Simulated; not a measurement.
Computed with an electronic-structure code, DFT PBE, scalar-relativistic, plane waves, PAW. Settings: cutoff 420 eV, Γ-centred meshes spaced at most about 0.3 Å⁻¹, and about 0.25 Å⁻¹ or finer for metals (2π included), Gaussian smearing. No spin polarisation.

These are static total energies at zero pressure.

Question: Order these relaxed structures of Na2ZnCu4 by energy, lowest first, with the energy over the lowest of them.
A.

```
CELL_PARAMETERS angstrom
4.23290 0.00000 0.00000
-2.11645 3.66580 0.00000
0.00000 0.00000 9.54692
ATOMIC_POSITIONS crystal
Na 0.00000 0.00000 0.80332
Na 0.00000 0.00000 0.19668
Zn 0.00000 0.00000 0.50000
Cu 0.33333 0.66667 0.50000
Cu 0.66667 0.33333 0.50000
Cu 0.33333 0.66667 0.00000
Cu 0.66667 0.33333 0.00000
```

B.

```
CELL_PARAMETERS angstrom
4.14784 0.00000 0.00000
-2.07392 3.59213 0.00000
0.00000 0.00000 10.14371
ATOMIC_POSITIONS crystal
Na 0.00000 0.00000 0.81111
Na 0.00000 0.00000 0.18889
Zn 0.00000 0.00000 0.50000
Cu 0.66667 0.33333 0.62227
Cu 0.66667 0.33333 0.37773
Cu 0.33333 0.66667 0.62227
Cu 0.33333 0.66667 0.37773
```

Answer: B (0 meV/atom), A (94 meV/atom). Forms: B P6/mmm; A P6/mmm. Counting all near atoms (those within 1.25 times the shortest distance at each site; a plus sign parts nearer from farther groups; a slash parts the counts of unlike sites): B has Na 7+1, Zn 12+2, Cu 7; A has Na 7, Zn 6+2, Cu 3/6. Both come from invented guesses. Even the lowest of the cells shown lies +0.14 eV/atom against the elements.

Cells relaxed within their symmetry can be saddle points. Some types were kept out of the candidates beforehand, so the set may lack a known form.
